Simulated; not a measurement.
Runs of the program on PtS. The structure is hexagonal, space group P-6m2 (No. 187). Conventional cell: a = 3.529 Å, b = 3.529 Å, c = 3.444 Å, α = 90.00°, β = 90.00°, γ = 120.00°. Around Pt (site symmetry -6m2) lie 6 S at 2.67 Å. S (site symmetry -6m2) is surrounded by 6 Pt at 2.67 Å. The cell comes from a database or a generator and needn't be the stable form of this composition.

```tsv
task	level	potentials or basis	k mesh	cutoff (eV)	smearing	basis error allowed	mesh quality	gap on the mesh (eV)	pressure (GPa)
single point	PBE	all-electron LAPW, scalar-relativistic	5 × 5 × 5	204	fermi-dirac 0.04 eV	0.002 eV/atom	coarse	none	-11.5
single point	PBE	all-electron LAPW, scalar-relativistic	9 × 9 × 8	221	fermi-dirac 0.05 eV	0.001 eV/atom	not flagged	none	(a)
phonons	PBEsol	all-electron PAW datasets made for the crystal	9 × 9 × 8	260	fermi-dirac 0.05 eV	-	not flagged	none	-
phonons	PBE	all-electron LAPW, scalar-relativistic	9 × 9 × 8	218	fermi-dirac 0.05 eV	0.002 eV/atom	not flagged	none	-
```

Alike in all rows: no spin polarisation; cell as given.

Problem. Fill in the values left out.

Solution. (a) -11.7.

Caveats: some runs use coarse meshes; a metal's response needs a denser mesh (some runs); some modes are imaginary (some runs); the k mesh is thin for a metal, which can move the energy by tens of meV per atom (some runs).

A k mesh can miss the band edges, and the runs leave out spin-orbit coupling on Pt.

A gap of «none» marks a metal or a gap under the smearing width.

Not every run made on this cell is shown here.

Wall time of the runs: PBE single point (2 runs, 2 atoms), 6.4 to 29 s each; PBEsol phonon run, 69 s; PBE phonon run, 3.6 min. They ran on one thread of Arm Neoverse V1 or Arm Neoverse V2. Launch command: `dft run input.yaml --threads 1 --pin off --max-ram 3072MiB --backend cpu --events-out ev --progress --plain --runs-dir out`. The times give a sense of scale, and aren't a controlled comparison. The hosts were shared, so the times are rough. The program was a development build.
